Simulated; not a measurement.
All numbers below come from DFT PBE, scalar-relativistic, plane waves, PAW. All cells share a 420 eV cutoff and Γ-centred k meshes spaced at most about 0.3 Å⁻¹ (about 0.25 or finer for metals, 2π included). No spin polarisation.

These are static total energies at zero pressure.

Two relaxed structures of LiMo2:

A.

```
CELL_PARAMETERS angstrom
-1.65093 1.65093 4.02265
1.65093 -1.65093 4.02265
1.65093 1.65093 -4.02265
ATOMIC_POSITIONS crystal
Li 0.00000 0.00000 0.00000
Mo 0.66970 0.66970 0.00000
Mo 0.33030 0.33030 0.00000
```

B.

```
CELL_PARAMETERS angstrom
1.53825 0.88811 6.49921
-1.53825 0.88811 6.49921
0.00000 -1.77622 6.49921
ATOMIC_POSITIONS crystal
Li 0.00000 0.00000 0.00000
Mo 0.78999 0.78999 0.78999
Mo 0.21001 0.21001 0.21001
```

Question: Which is lower in energy, and by how much?

Answer: A is lower, by 91 meV/atom. A has the MoSi2 (C11b) type, space group I4/mmm (No. 139), 14.6 Å³/atom and no gap on its mesh; B has space group R-3m (No. 166), 17.8 Å³/atom and no gap. Counting all near atoms (those within 1.25 times the shortest distance at each site; a plus sign parts nearer from farther groups), A has Li 10+4, Mo 10+4 and B has Li 12, Mo 3+3. The denser one is the lower, and pressure would at first widen the difference. Even the lower one lies +0.43 eV/atom against the reference forms of the elements (uncorrected), so neither is stable at this level. Both come from invented guesses. Shaken at random and relaxed again, A came back.

Cells without such a test can be saddle points.
